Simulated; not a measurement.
## LuBi, one cell by several methods

```
Lu Bi
1.0
     0.00000    3.11766    3.11766
     3.11766    0.00000    3.11766
     3.11766    3.11766    0.00000
Lu Bi
1 1
Direct
  0.00000 0.00000 0.00000
  0.50000 0.50000 0.50000
```

Atoms are numbered in the order listed.

The cell was built from the rocksalt type and relaxed in the same program, and has space group Fm-3m; it needn't be a known or the stable phase.

Spin–orbit coupling is left out, though it moves levels of the heavy atoms by tenths of an eV or more.

Levels of theory: DFT, PBE, PAW with the program's default frozen-core files, scalar-relativistic; DFT, PBE, all-electron PAW with datasets made for the crystal, scalar-relativistic; DFT, PBE, all-electron LAPW, scalar-relativistic.

For PAW: a Γ-centred 10×10×10 k mesh, Fermi–Dirac smearing of 0.08 eV, cutoff 420 eV, no spin polarisation. The crystal-made all-electron datasets (AE datasets) take a cutoff of 340 eV at this cell. LAPW targets a basis error of 0.5 meV/atom. The runs share mesh, smearing and spin set-up. Plane-wave (PAW) pressures include the program's estimate of the Pulay term.

Stress and pressure are positive in compression.

Levels count from the Fermi level.

| quantity | PAW | AE datasets | LAPW |
| --- | --- | --- | --- |
| pressure (GPa) | -0.02 | 0.00 | 0.00 |
| highest filled level at L (eV) | -1.854 | -1.854 | -1.854 |
| lowest empty level at L (eV) | 2.579 | 2.578 | 2.578 |
| highest filled level at X (eV) | -0.429 | -0.428 | -0.428 |
| lowest empty level at X (eV) | 1.211 | 1.212 | 1.212 |
| highest filled level at W (eV) | -2.765 | -2.765 | -2.765 |
| lowest empty level at W (eV) | 2.081 | 2.081 | 2.081 |

PAW's pressure differs from the LAPW value by about 0.01 GPa or less.

Time and hardware: 3 timed runs behind this (inputs of 2 atoms) took 26 to 47 s of wall time each, on one thread of Intel Xeon Platinum 8259CL (Skylake/Cascade Lake). Launch command: `dft run input.yaml --threads 1 --pin off --max-ram 2048MiB --backend cpu --events-out ev --progress --plain --runs-dir out`. The hosts were shared, so the times are rough. The program was a development build.
